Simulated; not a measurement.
## Is this CoSi3Ni2 structure stable?

The structure comes from a generated guess, relaxed at this level; another structure or a mixture of phases may lie lower.

Method: DFT PBE, scalar-relativistic, plane waves, PAW. Cutoff 420 eV, Γ-centred 12×4×8 mesh (12-atom cell), Gaussian smearing of 0.10 eV, no spin polarisation.

```yaml
crystal:
  lattice:
    - [3.18475, 0.00000, 0.00000]
    - [0.00000, 9.21034, 0.00000]
    - [0.00000, 0.00000, 4.72855]
  atoms:
    - { symbol: Co, position: [0.50000, 0.50000, 0.66153] }
    - { symbol: Co, position: [0.00000, 0.00000, 0.33847] }
    - { symbol: Si, position: [0.50000, 0.83975, 0.15650] }
    - { symbol: Si, position: [0.50000, 0.16025, 0.15650] }
    - { symbol: Si, position: [0.50000, 0.50000, 0.16299] }
    - { symbol: Si, position: [0.00000, 0.66025, 0.84350] }
    - { symbol: Si, position: [0.00000, 0.00000, 0.83701] }
    - { symbol: Si, position: [0.00000, 0.33975, 0.84350] }
    - { symbol: Ni, position: [0.50000, 0.82771, 0.66180] }
    - { symbol: Ni, position: [0.50000, 0.17229, 0.66180] }
    - { symbol: Ni, position: [0.00000, 0.67229, 0.33820] }
    - { symbol: Ni, position: [0.00000, 0.32771, 0.33820] }
```

The zero of energy is the elements' standard structures at the same level; no fitted shifts are applied.

Q: These tests were run: energy against the elements; random kick, then relaxation without symmetry; phonons on a 2×1×2 q mesh. What do they show?

A:

| test | result |
| --- | --- |
| energy against the elements | −0.48 eV/atom |
| random kick, then relaxation without symmetry | returns |
| phonons on a 2×1×2 q mesh | no imaginary mode on the mesh, but the interpolation dips to 32i cm⁻¹ between its points |

It fails none of these tests outright. Other phases of the system weren't compared here, so this isn't yet thermodynamic stability. Undecided within the accuracy: phonons on a 2×1×2 q mesh.

Trial moments died out on the coarse mesh, so the last step has no spin; another magnetic start might hold. The kick test ran on a coarse mesh. The run for the phonons used a 12×4×8 k mesh and Fermi–Dirac smearing of 0.15 eV.

Wall-clock times, where recorded: PBE single point (12 atoms), 25 s; PBE cell relaxation (2 runs, 12 atoms), 2.4 to 2.9 min each; PBE phonon run, 48 min. They ran on 4 threads of Arm Neoverse V1. Launch command: `dft run input.yaml --threads 4 --pin off --max-ram 8192MiB --backend cpu --events-out ev --progress --plain --runs-dir out`. The times give a sense of scale, and aren't a controlled comparison. The hosts were shared with other jobs. The program was a development build.
